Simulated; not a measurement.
A Li$_{2}$YCu cell: a random packing after short dynamics, relaxed.

```
CELL_PARAMETERS angstrom
5.62948 -0.12513 -0.07784
-0.14162 7.10037 0.21960
-0.09162 0.22602 8.07438
ATOMIC_POSITIONS crystal
Li 0.63180 0.14787 0.60710
Li 0.51248 0.43107 0.18750
Li 0.87543 0.45628 0.43930
Li 0.16944 0.15157 0.36737
Li 0.79017 0.43824 0.82682
Li 0.93299 0.24429 0.10002
Li 0.59822 0.74054 0.70529
Li 0.37412 0.46197 0.52154
Y 0.07428 0.70699 0.10328
Y 0.10160 0.82255 0.63157
Y 0.38181 0.10178 0.94688
Y 0.61770 0.89321 0.31175
Cu 0.08156 0.22740 0.68675
Cu 0.86101 0.99255 0.88577
Cu 0.56664 0.73325 0.00052
Cu 0.29248 0.49452 0.85315
```

All numbers below come from DFT PBE, scalar-relativistic, plane waves, PAW.

Plane waves to 420 eV, a k mesh through Γ of 6×5×4 on the computed 16-atom cell and Gaussian smearing (0.10 eV); no spin polarisation.

Task: Describe its local order.

Result: Counting as bonded all pairs within 1.3 times the summed covalent radii:

```tsv
atom → neighbour	mean count	mean length (Å)	spread (Å)
Cu → Cu	2.00	2.58	0.02
Cu → Li	4.75	2.80	0.24
Cu → Y	3.75	3.04	0.33
Li → Cu	2.38	2.80	0.24
Li → Li	4.75	2.88	0.18
Li → Y	4.00	3.43	0.29
Y → Cu	3.75	3.04	0.33
Y → Li	8.00	3.43	0.29
Y → Y	4.50	3.73	0.29
```

Angles between all pairs of such bonds at an atom (mean ± spread): 97 ± 33° at Cu, 97 ± 34° at Li, 95 ± 35° at Y.

Task: Does it have a gap?

Result: It has no gap on the mesh. Levels at Γ next to the Fermi level (eV from it): -0.85, -0.73, -0.67, -0.31, -0.20, -0.09, 0.09, 0.29, 0.42, 0.57, 0.87, 0.92. It lies 0.01 eV/atom above the elements' standard states (static lattices, no corrections for gases).

The final mesh leaves forces up to 0.12 eV/Å and stresses up to 0.4 GPa: the relaxation ran on a coarser mesh, so the cell's shape, its bonds and its energy belong partly to that mesh.

Cost: 2 runs of about 17 core-minutes in all (earlier runs that led there not counted), on Arm Neoverse V1 (shared hosts).